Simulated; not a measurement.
Contact densities of ZrTi against volume

```
Ti Zr
1.0
     3.05824    0.00000    0.00000
     0.00000    3.05824    0.00000
     0.00000    0.00000    4.16604
Ti Zr
1 1
Cartesian
  0.0000 0.0000 0.0000
  1.5291 1.5291 2.0830
```

Atoms are numbered in the order listed.

The structure comes from a relaxation in the same program, started in the L10 type, and has space group P4/mmm. Whether it is a known phase or the ground state wasn't checked.

Method: DFT, PBEsol, all-electron PAW with datasets made for the crystal, scalar-relativistic.

Settings: a Γ-centred 13×13×10 k mesh, Fermi–Dirac smearing of 0.05 eV, cutoff 240 eV (chosen by the program for this cell), no spin polarisation.

The contact density is the mean electron density over the nuclear volume; its changes follow the s electrons' response to bonding and compression. Changes below are taken from the unscaled cell, where it is 56691.7 e/Å³ at Ti1, 489794 e/Å³ at Zr2.

```tsv
V/V(cell)	P (GPa)	Δρ(0) Ti1 (e/Å³)	Δρ(0) Zr2 (e/Å³)
0.9405	7.0	0.83	?
1.0000	0.0	0.00	0.00
1.0600	-5.4	?	?
```

(1) Give the missing entry: row "1.0600", column "Δρ(0) Ti1 (e/Å³)".

(2) What belongs in the row "0.9405", column "Δρ(0) Zr2 (e/Å³)"?

(3) What belongs in the row "1.0600", column "Δρ(0) Zr2 (e/Å³)"?

The datasets are made afresh for each cell, so very small changes are uncertain.

Answers

(1) -0.79.

(2) 2.02.

(3) -1.87.

Cost: 3 timed runs behind this (inputs of 2 atoms) needed 38 to 52 s of wall time each, on one thread of AMD EPYC (Zen 3). Launch command: `dft run input.yaml --threads 1 --pin off --max-ram 2048MiB --backend cpu --events-out ev --progress --plain --runs-dir out`. The hosts were shared, so the times are rough. The program was a development build.
